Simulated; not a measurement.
**ThS₂ in the cotunnite structure: what the numbers say**

**The experiment.** The Crystallography Open Database holds a cell as deposited of orthorhombic ThS2 (space group Pnma), temperature not stated (1984): axes, shortest first, 4.273, 7.267, 8.615 Å, 22.29 Å³/atom.

Level of theory: DFT, PBE, scalar-relativistic, no spin polarisation; plane waves to 420 eV with PAW datasets, 4×6×4 k-mesh, Gaussian smearing of 0.05 eV; PAW files: the program's generated set soft_2.

The start was a prototype's sites filled with these elements; the Crystallography Open Database holds the compound in this structure.

The relaxed structure (symmetry read at 0.01 Å). Symmetry: Pnma, No. 62, orthorhombic system. The conventional cell has a = 7.280 Å, b = 4.300 Å, c = 8.650 Å, α = 90.00°, β = 90.00°, γ = 90.00°. Around Th (site symmetry m) lie 7 S at 2.81 to 2.98 Å. Around S (site symmetry m) lie 4 Th at 2.81 to 2.86 Å and 2 S at 3.20 Å. Around S (site symmetry m) lie 5 Th at 2.93 to 3.29 Å and 4 S at 3.34 to 3.37 Å. (Neighbours are counted to 15 % beyond the shortest distance.)

Question: Should it be a metal or an insulator?

Answer: Formal charges Th⁴⁺, S²⁻ balance and leave closed shells on every ion, so a band insulator is expected, and the gap is 1.04 eV.

Question: What kind of gap is it?

Answer: It is direct, 1.04 eV. Within 0.6 eV of the edges the projected states are 85 % S 3p at the top of the valence band and 48 % Th 6d at the bottom of the conduction band. The conduction edge mixes several shells, so no single label fits the gap.

Question: How stiff is it, in energy terms?

Answer: B0·V0 = 88.1 GPa × 22.55 Å³ = 12.40 eV/atom sets the scale: near the minimum ΔE ≈ ½ B0 V0 x², with x = V/V0 − 1, and a pressure of 0.9 GPa squeezes the volume by about 1 %. At the ends of the curve: x = −5.4 % predicts 18.3 meV/atom and the run gives 21.6; x = +10.1 % predicts 62.9 meV/atom and the run gives 46.8. The curve is steeper than the parabola on the compressed side and flatter on the expanded side: the bulk modulus rises with pressure.

Question: Which Debye temperature follows from the elastic moduli?

Answer: K = 90 GPa and G = 33 GPa (Hill). With a density of 7.266 g/cm³ (mean mass 98.7 u, 22.56 Å³/atom), K = 90.2 and G = 33.4 GPa from the unrounded constants, v_l = √((K + 4G/3)/ρ) = 4310 m/s and v_t = √(G/ρ) = 2140 m/s. The mean [(1/v_l³ + 2/v_t³)/3]^(−1/3) is 2410 m/s, and θ_D = (ħ/k_B)(6π²/V)^(1/3) v_m ≈ 250 K, with V the volume an atom.

All results together:

```
Volume                                                : 22.56 Å³/atom
Band gap                                              : 1.04 eV
Smallest direct gap                                   : 1.04 eV
f electrons (orthogonalised atomic orbitals)          : Th 0.69
Formation energy from the elements (0 K, uncorrected) : -2.00 eV/atom
Bulk modulus (Birch–Murnaghan)                        : 88 GPa
Shear modulus (Hill)                                  : 33 GPa
Young's modulus                                       : 89 GPa
Poisson's ratio                                       : 0.34
Elastically stable                                    : yes
```

**Comparison.** The computed cell (4.300, 7.280, 8.650 Å, 22.56 Å³/atom) differs from the database's by +1.2 % in volume, about +0.4 % in length. PBE usually overestimates volumes by a few per cent.

Semilocal functionals underestimate band gaps, commonly by a third or more. The equation of state has an unusual shape (B0′ outside 2.8 to 7.5), so B0 is less sure. For elements this heavy, spin–orbit coupling would shift levels and gaps; it isn't included here.

Wall times with 12 atoms in the input, where recorded: PBE single point, 25 s; PBE fixed-volume relaxation (7 runs), 23 to 44 s each; PBE elastic-constant run, 7.1 min. They ran on 8 threads (processor not recorded). Each time covers all that its run computed. The program was a development build.
